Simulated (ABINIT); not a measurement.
BAs: single point with PBE

Crystal: BAs.

```
B As
1.0
     2.93437    0.00000    0.00000
     0.00000    2.93437    0.00000
     0.00000    0.00000    2.93437
B As
1 1
Direct
  0.50000 0.50000 0.50000
  0.00000 0.00000 0.00000
```

The cell was built by a generator and needn't be a form met in nature.

```json
{
 "Program": "ABINIT 10.8.3 (patched build)",
 "Task": "single point",
 "Functional": "PBE",
 "Potentials or basis": "JTH PAW PBE v2.0",
 "Cutoff": "408 eV",
 "k mesh": "9 × 9 × 9",
 "Occupations": "fermi-dirac, width 0.05 eV",
 "Spin": "no spin polarisation"
}
```

```json
{
  "Pressure": "0.3 GPa",
  "Band gap on the k mesh": "none (metal or under the smearing width)",
  "Valence electrons inside the program's atomic spheres": "B 1.45; As 12.54"
}
```

Levels at points of the mesh, in eV from the Fermi level:
| k point | band 5 | band 6 | band 7 | band 8 | band 9 | band 10 | band 11 | band 12 | band 13 |
| --- | --- | --- | --- | --- | --- | --- | --- | --- | --- |
| (0.00, 0.00, 0.00) | -36.11 | -15.63 | -0.73 | -0.73 | -0.73 | -0.13 | 5.81 | 5.81 | 9.44 |

It took 7.2 s on 1 thread of Arm Neoverse V1, with other jobs on the host, peak memory 0.08 GiB.
